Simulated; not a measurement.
**What a trial cell of NbH₃ relaxes into**

All numbers below come from an electronic-structure code, DFT PBE, scalar-relativistic, plane waves, PAW. Cutoff 420 eV, Γ-centred k mesh, Gaussian smearing, no spin polarisation in the final step.

NbH₃ was placed on the A15 structure type (Pm-3n, No. 223), with Nb in place of Si, H in place of Cr, at a guessed volume.

```yaml
crystal:
  lattice:
    - [4.13345, 0.00000, 0.00000]
    - [0.00000, 4.13345, 0.00000]
    - [0.00000, 0.00000, 4.13345]
  atoms:
    - { symbol: Nb, position: [0.00000, 0.00000, 0.00000] }
    - { symbol: Nb, position: [0.50000, 0.50000, 0.50000] }
    - { symbol: H, position: [0.00000, 0.50000, 0.25000] }
    - { symbol: H, position: [0.00000, 0.50000, 0.75000] }
    - { symbol: H, position: [0.25000, 0.00000, 0.50000] }
    - { symbol: H, position: [0.75000, 0.00000, 0.50000] }
    - { symbol: H, position: [0.50000, 0.75000, 0.00000] }
    - { symbol: H, position: [0.50000, 0.25000, 0.00000] }
```

Cell and atoms relax at zero pressure; the relaxation can't lower the symmetry of the start. After a coarse first stage the cell is made exact in the group found at 0.06 Å.

Formation energies are uncorrected and refer to the elements' standard structures at the same level (H₂ as a molecule).

(1) What does it relax into?

(2) What are its volume, energy, density and gap?

## Answers

(1) It keeps Pm-3n (No. 223). The result has the A15 structure. Conventional cell: a = 3.700 Å. Nb is coordinated by 12 H at 2.07 Å; H has 2 H at 1.85 Å, 4 Nb at 2.07 Å and 8 H at 2.27 Å.

```
Nb H
1.0
     3.69958    0.00000    0.00000
     0.00000    3.69958    0.00000
     0.00000    0.00000    3.69958
Nb H
2 6
Cartesian
  0.0000 0.0000 0.0000
  1.8498 1.8498 1.8498
  0.0000 1.8498 0.9249
  0.0000 1.8498 2.7747
  0.9249 0.0000 1.8498
  2.7747 0.0000 1.8498
  1.8498 2.7747 0.0000
  1.8498 0.9249 0.0000
```

(2) The volume per atom is 6.33 Å³. The density is 6.29 g/cm³. The energy over the elements is 0.05 eV/atom and the gap on the 10×10×10 mesh is 0 eV (a metal).

The final run used a 10×10×10 mesh on its 8-atom cell and 0.10 eV smearing. For metals, differences of a few meV/atom aren't resolved. A structure relaxed within its symmetry needn't be a true minimum.

Cost: 4 runs of about 0.26 core-minutes in all, on Intel Xeon 6975P-C (Granite Rapids) (shared hosts).